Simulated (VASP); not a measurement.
# PbF₂: G0W0 on PBE, by tags set and frequency points

PbF₂, Fm-3m (no. 225), 3 atoms in the cell. PBE, GW; PAW potentials Pb_d_GW, F_GW (PBE set).

| Tags set | Frequency points | Quasiparticle gap on the mesh (eV) | Gap of the starting point on the mesh (eV) | Quasiparticle gap at the zone centre (eV) | Starting gap at the zone centre (eV) | Correction of the gap between the band edges on the mesh (eV) |
|---|---|---|---|---|---|---|
| NOMEGA = 48, OMEGAMAX left out | 48 | 7.07 | 4.68 | 11.25 | 8.75 | 2.39 |
| NOMEGA = 48, OMEGAMAX = 30 | 48 | 6.48 | 4.68 | 10.40 | 8.75 | 1.79 |
| NOMEGA = 96, OMEGAMAX left out | 96 | 6.59 | 4.68 | 10.57 | 8.75 | 1.90 |
| NOMEGA = 96, OMEGAMAX = 30 | 96 | 6.44 | 4.68 | 10.37 | 8.75 | 1.75 |
| NOMEGA = 96, OMEGAMAX = 20 | 96 | 6.43 | 4.68 | 10.36 | 8.75 | 1.75 |
| NOMEGA = 96, OMEGAMAX = 60 | 96 | 6.48 | 4.68 | 10.40 | 8.75 | 1.79 |
| NOMEGA = 200, OMEGAMAX left out | 200 | 6.46 | 4.68 | 10.39 | 8.75 | 1.78 |
| NOMEGA = 200, OMEGAMAX = 30 | 200 | 6.44 | 4.68 | 10.36 | 8.75 | 1.75 |

Limits: spin-orbit coupling is left out, which can change the gap by several tenths of an eV or more with Pb; the gaps are those between levels on the mesh, so a band edge that lies off it isn't seen; an odd mesh misses the points of the zone boundary, where band edges often lie.

## Input of the first row

INCAR.step1:
```
SYSTEM = PbF2
PREC = Accurate
ENCUT = 600
ISMEAR = 0
SIGMA = 0.05
LASPH = .TRUE.
LREAL = .FALSE.
GGA = PE
ALGO = Normal
EDIFF = 1E-8
NELM = 150
LWAVE = .TRUE.
LCHARG = .FALSE.
KPAR = 4
```

INCAR.step2, as INCAR.step1 but for:
```
- ALGO = Normal
- NELM = 150
+ ALGO = Exact
+ NELM = 1
+ ISTART = 1
+ NBANDS = 252
+ LOPTICS = .TRUE.
```

INCAR.step3:
```
SYSTEM = PbF2
PREC = Accurate
ENCUT = 600
ISMEAR = 0
SIGMA = 0.05
LASPH = .TRUE.
LREAL = .FALSE.
GGA = PE
ALGO = EVGW0
NBANDS = 252
NBANDSGW = 19
ENCUTGW = 160
NOMEGA = 48
PRECFOCK = Fast
ISTART = 1
LWAVE = .FALSE.
LCHARG = .FALSE.
NELMGW = 1
KPAR = 4
```

KPOINTS:
```
k-points
0
Gamma
  3 3 3
```

POSCAR:
```
PbF2
1.0
    0.0000000000      2.9636600000      2.9636600000
    2.9636600000      0.0000000000      2.9636600000
    2.9636600000      2.9636600000      0.0000000000
Pb F
1 2
Direct
    0.0000000000      0.0000000000      0.0000000000
    0.7500000000      0.7500000000      0.7500000000
    0.2500000000      0.2500000000      0.2500000000
```

Commands (each step's output is kept before the next begins):
```
cat potpaw_PBE.64/Pb_d_GW/POTCAR potpaw_PBE.64/F_GW/POTCAR > POTCAR
cp INCAR.step1 INCAR
mpirun -np 4 vasp_std > vasp.out
cp INCAR.step2 INCAR
mpirun -np 4 vasp_std > vasp.out
cp INCAR.step3 INCAR
mpirun -np 4 vasp_std > vasp.out
```

Changes of the last row against the first:
```
(step 3)
- NOMEGA = 48
+ NOMEGA = 200
+ OMEGAMAX = 30
```

VASP 6.6.1 took 111 s on 4 cores (Intel Xeon Platinum 8259CL @ 2.50GHz (Skylake/Cascade Lake)), a shared host.
